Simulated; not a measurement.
The calculation used DFT PBE, scalar-relativistic, plane waves, PAW. Several structures of Si₄Ge₂Ir from a search were relaxed, and the powder pattern of one of them was computed from 10° to 70° in 2θ (λ = 1.5406 Å).

Cu Kα1 powder pattern (kinematic, no thermal factors).
2θ (°) (relative intensity): 10.90 (50), 21.46 (1), 21.91 (2), 24.13 (100), 30.54 (18), 30.86 (40), 32.51 (1), 33.13 (7), 37.90 (17), 43.73 (28), 45.20 (6), 45.67 (48), 49.43 (1), 50.08 (18), 50.56 (28), 54.48 (17), 55.08 (2), 55.94 (7), 56.73 (2), 61.37 (4), 63.56 (9), 64.71 (2), 65.81 (1), 68.63 (14), 69.03 (6), 69.52 (3)

Question: Which structure gives it?
A.

```
Si Ge Ir
1.0
     4.01054    0.00000    0.00000
    -2.00527    3.47323    0.00000
     0.00000    0.00000   10.23174
Si Ge Ir
4 2 1
Direct
  0.33333 0.66667 0.06759
  0.33333 0.66667 0.30080
  0.66667 0.33333 0.93241
  0.66667 0.33333 0.69920
  0.00000 0.00000 0.37741
  0.00000 0.00000 0.62259
  0.00000 0.00000 0.00000
```

B.

```
Si Ge Ir
1.0
     3.92729    0.00000    0.00000
    -1.96365    3.40114    0.00000
     0.00000    0.00000   10.68790
Si Ge Ir
4 2 1
Direct
  0.33333 0.66667 0.73775
  0.33333 0.66667 0.27737
  0.00000 0.00000 0.51451
  0.00000 0.00000 0.96526
  0.66667 0.33333 0.38679
  0.33333 0.66667 0.05128
  0.00000 0.00000 0.73503
```

C.

```
Si Ge Ir
1.0
     4.13691    0.00000    0.00000
     0.00000    4.13691    0.00000
     0.00000    0.00000    8.10643
Si Ge Ir
4 2 1
Direct
  0.00000 0.50000 0.82820
  0.50000 0.00000 0.82820
  0.00000 0.50000 0.17180
  0.50000 0.00000 0.17180
  0.00000 0.00000 0.65174
  0.00000 0.00000 0.34826
  0.50000 0.50000 0.00000
```

Answer: C. Its strongest line, at 2θ = 24.13°, has d = λ/(2 sin θ) = 3.685 Å and is the (1 0 1) reflection of the conventional P4/mmm cell with a = 4.137 Å, c = 8.106 Å. The others have their strongest lines at 25.6° (P-3m1); 27.5° (P3m1). In energy it is the lowest of those shown, level with the next within the noise.

These are computed cells and needn't be stable.

Timing: 3 of the runs behind this (PBE cell relaxation; inputs of 7 atoms) took 2 to 5.3 min of wall time each, on one thread of Intel Xeon Platinum 8259CL (Skylake/Cascade Lake). Launch command: `dft run input.yaml --threads 1 --pin off --max-ram 2560MiB --backend cpu --events-out ev --progress --plain --runs-dir out`. The hosts were shared, so the times are rough. The program was a development build.
